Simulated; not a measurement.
**HfPt (CsCl type): the equilibrium volume**

Aim: the volume at which the pressure of HfPt (CsCl type) vanishes.

Computed with an electronic-structure code (DFT PBE, scalar-relativistic, plane waves, PAW, unless a step's input says otherwise).

1 further run of the same task is left out (it didn't finish).

## Step 1: Starting point

The structure is cubic, space group Pm-3m (No. 221). Conventional cell: a = 3.241 Å, b = 3.241 Å, c = 3.241 Å, α = 90.00°, β = 90.00°, γ = 90.00°. Hf (site symmetry m-3m) is surrounded by 8 Pt at 2.81 Å. Pt (site symmetry m-3m) is surrounded by 8 Hf at 2.81 Å.

As a file:

```
Hf Pt
1.0
     3.24073    0.00000    0.00000
     0.00000    3.24073    0.00000
     0.00000    0.00000    3.24073
Hf Pt
1 1
Direct
  0.00000 0.00000 0.00000
  0.50000 0.50000 0.50000
```

## Step 2: The first run

Contents of input.yaml:

```yaml
crystal:
  lattice:
    - [3.2407288281, 0.0, 0.0]
    - [0.0, 3.2407288281, 0.0]
    - [0.0, 0.0, 3.2407288281]
  atoms:
    - { symbol: Hf, position: [0.0, 0.0, 0.0] }
    - { symbol: Pt, position: [0.5, 0.5, 0.5] }
basis:
  ecutwfc: 420
  ecutrho_ratio: 4
kpoints:
  mp_grid: { grid: [10, 10, 10] }
hamiltonian:
  xc: pbe
scf:
  occupations: { method: gaussian, width: 0.05 }
output:
  forces: true
  stress: true
  eigenvalues: true
```

Command:

```
dft run input.yaml --threads 8 --pin off --max-ram 15360MiB --backend cpu --events-out ev --progress --plain --runs-dir out
```

The program printed (excerpt; [...] marks lines left out):

```text
Warning: RAYON_NUM_THREADS=8 ignored (pool sized by the plan → 8); use --threads N
[...]
Pseudopotentials: kind: paw
Pseudopotential: Hf, paw, valence charge 26, recommended cutoff 420 eV (normal), Hf.paw
Pseudopotential: Pt, paw, valence charge 18, recommended cutoff 420 eV (normal), Pt.paw
Functional definition: PBE
[...]
Crystal: 2 atoms, lattice volume = 34.035 Å³
Basis set: ecut = 420 eV, 691 PW (Γ), exchange–correlation on 48×48×48 points (8 copies of the dense FFT grid, shifted against one another)
Bands: 27, of which v1, the nominal top of the filled ones, is band 22 counted from 1 (21 counted from 0)
Symmetry: 48 space group operations
Space group: Pm-3m (ITA 221), of the structure as read, at distance tolerance 3.2e-5 Å
k-points: 56 of 1000
[...]
SCF iter   1: F=—  HF=-28246.120355 eV  |F-HF|=—  |Δ(HF+E_count)|=         —  Δρ=3.25e-3  dr2=2.07e-3  ethr=1.77e-3  ⟨swp⟩=5.6  Hψ=5538  notcnv=0
[...]
SCF iter   6: F=-28246.120877 eV  HF=-28246.120877 eV  |F-HF|=4.43e-8  |Δ(HF+E_count)|=   8.38e-7  Δρ=1.91e-5  dr2=7.81e-8  ethr=2.27e-10  ⟨swp⟩=7.1  Hψ=6986  notcnv=0
[...]
SCF converged after 6 iterations
Free energy (F): -28246.120877 eV
[...]
E sigma→0 (E₀):  -28246.119518 eV
Entropy (-TS):   -0.002717 eV (-1.358 meV/atom)
Fermi energy:    24.274135 eV
[...]
--- Forces (eV/Å), atoms counted from 1 ---
  atom   1  Hf    -0.00000000    -0.00000000     0.00000000
  atom   2  Pt     0.00000000     0.00000000     0.00000000
[...]
--- Stress (GPa, compression-positive) ---
       18.301748      -0.000000       0.000000
        0.000000      18.301748       0.000000
        0.000000       0.000000      18.301748
  P = ⅓ Tr σ = 18.3017 GPa (183.017 kbar)
--- Band table (eV; the first three rows and the last of 56) ---
  k-point 0: bands = ["-74.8237", "-38.1783", "-29.0452", "-29.0452", "-29.0452", "-6.7205", "-6.7205", "-6.7205", "11.8967", "11.8967", "11.8967", "11.9072", "11.9072", "11.9072", "11.9196", "14.5985", "17.9391", "17.9391", "20.6924", "20.6924", "20.6924", "25.3882", "25.3882", [...]
[...]
```

Run time: 1 s. Hardware: 8 threads of AMD EPYC 9R45 (Zen 5), shared host; peak memory 0.45 GiB.

In short: volume 17.018 Å³/atom, pressure 18.30 GPa, metallic.

## Step 3: Volume 19.060 Å³/atom

input.yaml: that of step 2 with these lines changed.

```diff
@@ -2,5 +2,5 @@
   lattice:
-    - [3.2407288281, 0.0, 0.0]
-    - [0.0, 3.2407288281, 0.0]
-    - [0.0, 0.0, 3.2407288281]
+    - [3.3654930651, 0.0, 0.0]
+    - [0.0, 3.3654930651, 0.0]
+    - [0.0, 0.0, 3.3654930651]
   atoms:
```

Command:

```
dft run input.yaml --threads 8 --pin off --max-ram 15360MiB --backend cpu --events-out ev --progress --plain --runs-dir out
```

The program printed (excerpt; [...] marks lines left out):

```text
Warning: RAYON_NUM_THREADS=8 ignored (pool sized by the plan → 8); use --threads N
[...]
[... 4 set-up lines as earlier in the session ...]
[...]
Crystal: 2 atoms, lattice volume = 38.119 Å³
Basis set: ecut = 420 eV, 739 PW (Γ), exchange–correlation on 48×48×48 points (8 copies of the dense FFT grid, shifted against one another)
Bands: 27, of which v1, the nominal top of the filled ones, is band 22 counted from 1 (21 counted from 0)
[... 1 set-up line as earlier in the session ...]
Space group: Pm-3m (ITA 221), of the structure as read, at distance tolerance 3.4e-5 Å
k-points: 56 of 1000
[...]
SCF iter   1: F=—  HF=-28246.263376 eV  |F-HF|=—  |Δ(HF+E_count)|=         —  Δρ=2.72e-3  dr2=2.32e-3  ethr=1.77e-3  ⟨swp⟩=5.4  Hψ=5357  notcnv=0
[...]
SCF iter   7: F=-28246.263895 eV  HF=-28246.263895 eV  |F-HF|=1.32e-8  |Δ(HF+E_count)|=   1.30e-8  Δρ=5.92e-6  dr2=1.34e-8  ethr=2.27e-10  ⟨swp⟩=5.5  Hψ=5668  notcnv=0
[...]
SCF converged after 7 iterations
Free energy (F): -28246.263895 eV
[...]
E sigma→0 (E₀):  -28246.263100 eV
Entropy (-TS):   -0.001590 eV (-0.795 meV/atom)
Fermi energy:    21.312505 eV
[...]
--- Forces (eV/Å), atoms counted from 1 ---
  atom   1  Hf    -0.00000000     0.00000000    -0.00000000
  atom   2  Pt     0.00000000     0.00000000    -0.00000000
[...]
--- Stress (GPa, compression-positive) ---
       -4.848872       0.000000      -0.000000
       -0.000000      -4.848872      -0.000000
        0.000000      -0.000000      -4.848872
  P = ⅓ Tr σ = -4.8489 GPa (-48.489 kbar)
--- Band table (eV; the first three rows and the last of 56) ---
  k-point 0: bands = ["-77.4713", "-41.4705", "-31.6722", "-31.6722", "-31.6722", "-9.9889", "-9.9889", "-9.9889", "8.5809", "8.5809", "8.5809", "8.5844", "8.5844", "8.5844", "8.6003", "12.3747", "15.8432", "15.8432", "18.1281", "18.1281", "18.1281", "22.2970", "22.2970", "25.6203", [...]
[...]
```

Run time: 0.28 s. Hardware: 8 threads of AMD EPYC 9R45 (Zen 5), shared host; peak memory 0.46 GiB.

In short: volume 19.060 Å³/atom, pressure -4.85 GPa, no gap.

## Step 4: Next volume: 18.515 Å³/atom

input.yaml: that of step 3 with these lines changed.

```diff
@@ -2,5 +2,5 @@
   lattice:
-    - [3.3654930651, 0.0, 0.0]
-    - [0.0, 3.3654930651, 0.0]
-    - [0.0, 0.0, 3.3654930651]
+    - [3.333129862, 0.0, 0.0]
+    - [0.0, 3.333129862, 0.0]
+    - [0.0, 0.0, 3.333129862]
   atoms:
```

Command:

```
dft run input.yaml --threads 8 --pin off --max-ram 15360MiB --backend cpu --events-out ev --progress --plain --runs-dir out
```

The program printed (excerpt; [...] marks lines left out):

```text
Warning: RAYON_NUM_THREADS=8 ignored (pool sized by the plan → 8); use --threads N
[...]
[... 4 set-up lines as earlier in the session ...]
[...]
Crystal: 2 atoms, lattice volume = 37.030 Å³
Basis set: ecut = 420 eV, 739 PW (Γ), exchange–correlation on 48×48×48 points (8 copies of the dense FFT grid, shifted against one another)
Bands: 27, of which v1, the nominal top of the filled ones, is band 22 counted from 1 (21 counted from 0)
[... 1 set-up line as earlier in the session ...]
Space group: Pm-3m (ITA 221), of the structure as read, at distance tolerance 3.3e-5 Å
k-points: 56 of 1000
[...]
SCF iter   1: F=—  HF=-28246.280014 eV  |F-HF|=—  |Δ(HF+E_count)|=         —  Δρ=2.78e-3  dr2=2.17e-3  ethr=1.77e-3  ⟨swp⟩=5.6  Hψ=5442  notcnv=0
[...]
SCF iter   6: F=-28246.280621 eV  HF=-28246.280621 eV  |F-HF|=4.99e-9  |Δ(HF+E_count)|=   6.01e-8  Δρ=6.46e-6  dr2=1.51e-8  ethr=2.27e-10  ⟨swp⟩=6.5  Hψ=6634  notcnv=0
[...]
SCF converged after 6 iterations
Free energy (F): -28246.280621 eV
[...]
E sigma→0 (E₀):  -28246.279778 eV
Entropy (-TS):   -0.001686 eV (-0.843 meV/atom)
Fermi energy:    22.041920 eV
[...]
--- Forces (eV/Å), atoms counted from 1 ---
  atom   1  Hf    -0.00000000     0.00000000     0.00000000
  atom   2  Pt     0.00000000    -0.00000000     0.00000000
[...]
--- Stress (GPa, compression-positive) ---
        0.061278      -0.000000       0.000000
        0.000000       0.061278      -0.000000
        0.000000      -0.000000       0.061278
  P = ⅓ Tr σ = 0.0613 GPa (0.613 kbar)
--- Band table (eV; the first three rows and the last of 56) ---
  k-point 0: bands = ["-76.8209", "-40.6559", "-31.0262", "-31.0262", "-31.0262", "-9.1806", "-9.1806", "-9.1806", "9.4007", "9.4007", "9.4007", "9.4056", "9.4056", "9.4056", "9.4211", "12.9161", "16.3616", "16.3616", "18.7594", "18.7594", "18.7594", "23.0588", "23.0588", "26.5102", [...]
[...]
```

Wall time 0.27 s (8 threads of AMD EPYC 9R45 (Zen 5), shared host); peak memory 0.47 GiB.

In short: volume 18.515 Å³/atom, pressure 0.06 GPa, a metal on this mesh.

## Step 5: The volume search in one table

```csv
step,level,mesh,relaxed,volume (Å³/atom),pressure (GPa)
2,PBE,10×10×10,nothing,17.018,18.30
3,PBE,10×10×10,nothing,19.060,-4.85
4,PBE,10×10×10,nothing,18.515,0.06
```

How the cell compares, before and after:

| cell as typed | before | after | change |
| --- | --- | --- | --- |
| a (Å) | 3.241 | 3.333 | +2.9 % |
| b (Å) | 3.241 | 3.333 | +2.9 % |
| c (Å) | 3.241 | 3.333 | +2.9 % |
| volume (Å³/atom) | 17.018 | 18.515 | +8.8 % |
| shortest distance (Å) | 2.807 | 2.887 | +2.9 % |
| space group | Pm-3m | Pm-3m | same |

## Step 6: Summary of results

| quantity | value |
| --- | --- |
| volume | 18.515 Å³/atom |
| pressure | 0.06 GPa |
| conventional cell | a = 3.333 Å, b = 3.333 Å, c = 3.333 Å, α = 90.00°, β = 90.00°, γ = 90.00° |
| gap on the mesh | none (metal) |

**Reading.** Over the 3 runs shown the cell moved from 17.02 to 18.52 Å³/atom, a change of +8.8 %, where the pressure is zero within 0.06 GPa. Spin–orbit coupling is left out, though the cell holds Pt; in elements this heavy it can shift levels and gaps by tenths of an eV.
